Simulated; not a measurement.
A single-point run of the program (plane waves, PAW) on a WSe2 bilayer, stacking AB', with the lines that name the functional removed. The cell was relaxed beforehand with r2SCAN+rVV10.

```
W Se
1.0
     3.29814    0.00000    0.00000
    -1.64907    2.85627    0.00000
     0.00000    0.00000   44.81555
W Se
2 4
Direct
  0.33333 0.66667 0.23239
  0.00000 0.00000 0.39239
  0.66667 0.33333 0.26957
  0.66667 0.33333 0.19524
  0.66667 0.33333 0.42954
  0.66667 0.33333 0.35522
```
Periodic in the plane only; c spans the vacuum.

```
Pseudopotential: W, paw, valence charge 14, recommended cutoff 420 eV
Pseudopotential: Se, paw, valence charge 16, recommended cutoff 420 eV
Crystal: 6 atoms, lattice volume = 422.180 Å³
Basis set: ecut = 420 eV, 8393 PW (Γ)
Bands: 51, of which v1, the nominal top of the filled ones, is band 46 counted from 1 (45 counted from 0)
Symmetry: 12 space group operations
Space group: P-3m1 (ITA 164)
k-points: 7 of 36
hybrid outer 1: dexx = +2.351e-2 eV, tail = 2.08e-4 eV
hybrid outer 2: dexx = +5.436e-6 eV, tail = 8.15e-8 eV, Δε = 5.20e-3 eV, ΔF = 8.84e-3 eV/Å
hybrid outer 3: dexx = +8.404e-10 eV, tail = 5.21e-10 eV, Δε = 5.00e-5 eV, ΔF = 1.93e-4 eV/Å
NSCF: frozen V_eff on 4 k-points
hybrid SCF converged: 3 outer / 19 inner (+6 warm-up)
Free energy (F): -42657.217591 eV
Fermi energy:    -5.483542 eV
--- Per-component energies (eV) ---
  E_band       = -3574.948359
  E_kinetic    = 1371.853796
  E_local      = -561104.595981
  E_nonlocal   = -2380.307640
  E_hartree    = 279517.247366
  E_xc         = -760.473691
  E_vxc        = -694.926129
  E_exx        = -354.495891
  E_paw        = -24606.696023
  E_vpaw       = 907.525946
  E_ewald      = 265670.382562
  E_core_change = -10.129596
--- Forces (eV/Å), atoms counted from 1 ---
  atom   1  W       0.00000      0.00000    -0.00874
  atom   2  Se      0.00000      0.00000    -0.23257
  atom   3  Se      0.00000      0.00000      0.15114
  atom   4  W       0.00000      0.00000      0.00874
  atom   5  Se      0.00000      0.00000    -0.15114
  atom   6  Se      0.00000      0.00000      0.23257
--- 2D stress c σ (N/m, compression-positive) ---
       -1.724064       0.000000       0.000000
        0.000000      -1.724064       0.000000
        0.000000       0.000000       0.000000
  P = ½ c Tr σ = -1.7241 N/m
--- Band table (eV; the first three rows and the last of 7) ---
  k-point 0: bands = […, -6.9139, -6.9139, -6.9055, -6.9055, -6.0195, -5.5995, -1.8677, -1.8677, -1.8351, -1.8351, …]
  k-point 1: bands = […, -7.5787, -7.5685, -7.2132, -6.8906, -6.2093, -5.9796, -2.8941, -2.5964, -2.3138, -2.1786, …]
  k-point 2: bands = […, -7.9345, -7.5663, -6.9926, -6.9725, -6.9283, -6.8584, -2.8714, -2.5958, -2.5728, -2.5688, …]
  k-point 6: bands = […, -9.2443, -9.2443, -8.3682, -8.0276, -5.4835, -5.4835, -3.4259, -3.4259, -1.9581, -1.9581, …]
```

Levels at the listed points, from bands.tsv (eV from the Fermi energy, bands near the gap, counted from 0):
```tsv
# k_distance	band_41	band_42	band_43	band_44	band_45	band_46	band_47	band_48	band_49
# fermi_ev = -5.483542
# [0, 0, 0] at k_distance = 0.000000
# [0.5, 0, 0] at k_distance = 1.099892
# [0.3333333333, 0.3333333333, 0] at k_distance = 1.734915
# [-0.177083, 0.351562, 0] at k_distance = 2.838217
# levels_relative_to = fermi_ev
0.000	-1.430	-1.422	-1.422	-0.536	-0.116	3.616	3.616	3.648	3.648
1.100	-2.327	-1.260	-1.167	-1.135	-1.124	3.046	3.053	3.375	3.497
1.735	-3.761	-2.885	-2.544	0.000	0.000	2.058	2.058	3.525	3.525
2.838	-2.446	-1.780	-1.497	-0.960	-0.902	2.092	2.375	3.088	3.160
```
In order the rows are Γ, M, K, K–Γ (0.47).

Q: Which functional gave these numbers?
A. DDH-PBE0
B. PBE0
C. LDA
D. HSE06

A: D. HSE06. The exchange loop and the term E_exx show exact exchange. The HSE06 gap is direct at K: 2.06 eV. A second conduction valley, at K–Γ (0.47 of the way from K), lies only 34 meV higher, so their order isn't settled. Among hybrids the size of the gap and of E_exx follows the share and range of exact exchange. The stress of a hybrid is loosely converged here. The log narrows the family; the member has to be judged from the numbers.

It took 110 s on 1 × NVIDIA H100 80GB HBM3 with 2 threads of AMD EPYC 7R13 Processor (Zen 3) (shared host), load about 0.8 per core; peak host memory 4.4 GiB.

(Calculated; spin-unpolarised; the phase may be known or hypothetical.)

No spin-orbit coupling is included; it can move band edges with weight on the heavy atoms by tenths of an eV.

The meshes of the hybrids are coarse, so their gaps aren't converged to the digits shown.
